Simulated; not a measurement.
Input

```yaml
crystal:
  lattice:
    - [2.7175247593, 0.0, 0.0]
    - [-1.3587623796, 2.353445477, 0.0]
    - [0.0, 0.0, 4.2844606214]
  atoms:
    - { symbol: Os, position: [0.3333333333, 0.6666666667, 0.25] }
    - { symbol: Os, position: [0.6666666667, 0.3333333333, 0.75] }
hamiltonian:
  xc: lda
  pseudopotentials:
    kind: paw
    paw:
      Os: "pseudopotentials/Os.paw"
basis:
  ecutwfc: 420
  fft_grid_basis: typed
kpoints:
  mp_grid: { grid: [13, 13, 8], shift: [0, 0, 0] }
magnetization:
  spin_polarized: false
scf:
  occupations: { method: cold, width: 0.03 }
  lower_state_search: "off"
output:
  stress: true
```

and its output:

```
Warning: the record states the generating functional pbe (its physics header spells it `PBE`), which answers neither for hamiltonian.xc's functional nor for the lda family's — results may be inconsistent (PPs are generated against a specific XC)
Engine: dft, aarch64-unknown-linux-gnu
Pseudopotentials: kind: paw
Pseudopotential: Os, paw, valence charge 16, recommended cutoff 420 eV (normal) 
Functional definition: SPW92
  exchange = slater_x
  correlation = pw_c
Crystal: 2 atoms, lattice volume = 27.401 Å³
Basis set: ecut = 420 eV, 537 PW (Γ)
Bands: 20, of which v1, the nominal top of the filled ones, is band 16 counted from 1 (15 counted from 0)
Symmetry: 24 space group operations
Space group: P63/mmc (ITA 194), of the structure as read, at distance tolerance 3.0e-5 Å
k-points: 105 of 1352
Non-local potential: Os, projectors of the file, l = 0: 3, l = 1: 2, l = 2: 2, l = 3: 1
PAW form: soft (Blöchl's): semilocal exchange-correlation on the pseudo side does not see the compensation charge
PAW frozen core: Os, regenerated for the run's functional, and the local potential with it (the file was generated under x = pbe(κ = 0.804, μ = 0.2195149727645171), c = pbe(β = 0.06672455060314922))
PAW one-centre angular grid: Os, 590 points (default); XC on 64 Gauss nodes
Initial density: superposition of atomic densities (neutral atoms: chi_scale 0, normalization atom), corrected by the library's trained network
Initial wavefunctions: pseudopotential atomic-orbital guess
Functional: x = slater, c = lda
SCF iter   1: F=—  HF=-22236.982086 eV  |F-HF|=—  |Δ(HF+E_count)|=         —  Δρ=9.76e-3  dr2=6.37e-3  ethr=1.77e-3  ⟨swp⟩=5.3  Hψ=8437  notcnv=0
SCF iter   2: F=—  HF=-22236.983295 eV  |F-HF|=—  |Δ(HF+E_count)|=   1.21e-3  S|Δr|=    0.00e0  Δρ=5.56e-3  dr2=2.04e-3  ethr=1.99e-5  ⟨swp⟩=2.2  Hψ=3547  notcnv=0
SCF iter   3: F=—  HF=-22236.983777 eV  |F-HF|=—  |Δ(HF+E_count)|=   4.82e-4  S|Δr|=    0.00e0  Δρ=2.46e-4  dr2=1.13e-5  ethr=6.36e-6  ⟨swp⟩=2.4  Hψ=2916  notcnv=0
SCF iter   4: F=—  HF=-22236.983772 eV  |F-HF|=—  |Δ(HF+E_count)|=   5.53e-6  S|Δr|=    0.00e0  Δρ=8.12e-5  dr2=4.27e-7  ethr=3.53e-8  ⟨swp⟩=2.7  Hψ=3592  notcnv=0
SCF iter   5: F=-22236.983772 eV  HF=-22236.983772 eV  |F-HF|=2.77e-9  |Δ(HF+E_count)|=   3.90e-8  S|Δr|=    0.00e0  Δρ=8.39e-6  dr2=8.80e-9  ethr=3.13e-10  ⟨swp⟩=4.0  Hψ=6740  notcnv=0
SCF 1 converged in 5 iterations: F = -22236.983772 eV  dr2 = 8.80e-9
SCF converged after 5 iterations
Stability not checked: this state was not tested for a lower state beside it, because cold or Methfessel-Paxton smearing, or corrected tetrahedra, fill the levels in a way that the test cannot read (fill_not_monotonic; see scf.lower_state_search)
Free energy (F): -22236.983772 eV
Harris-Foulkes:  -22236.983772 eV  (|F-HF|=2.77e-9)
Internal energy: -22236.983704 eV  (E = F + TS)
E sigma→0 (E₀):  -22236.983749 eV
Entropy (-TS):   -0.000067 eV (-0.034 meV/atom)
Fermi energy:    26.356827 eV
--- Per-component energies (eV) ---
  E_band       = -122.529294
  E_kinetic    = 1127.180509
  E_local      = -1540.662740  (includes V_loc(G=0)·N_el)
  E_nonlocal   = 10.473279
  E_hartree    = 640.844769
  E_xc         = -531.530958
  E_vxc        = -569.573826  (∫ρ·V_xc dr)
  E_paw        = -17495.443187  (= ΣΔE_a)
  E_vpaw       = -431.636878  (= ΣTr[D̂ρ^β])
  E_aug_tail   = -0.000167  (compensation charges beyond the density's cutoff)
  E_ewald      = -4448.570677
  E_core_change = 0.725468  (= ΣΔE_core)
  E_smearing   = -0.000067  (= −TS)
  E_closure    = 0.000000  (closes the sum)
  Σ components = -22236.983772   (vs F -22236.983772, Δ=0.00e0)
--- Stress (GPa, compression-positive) ---
        0.275784       0.000000       0.000000
        0.000000       0.275784       0.000000
        0.000000       0.000000      -0.754645
  P = ⅓ Tr σ = -0.0677 GPa (-0.677 kbar)
```

Launched by

```sh
dft run input.yaml --threads 2 --pin off --max-ram 5120MiB --backend cpu --events-out ev --progress --plain --runs-dir out
```

On 2 threads of Arm Neoverse V2 (shared host) this took about 1 s of wall time and 1.9 s of CPU time, with 0.31 GiB at the peak.
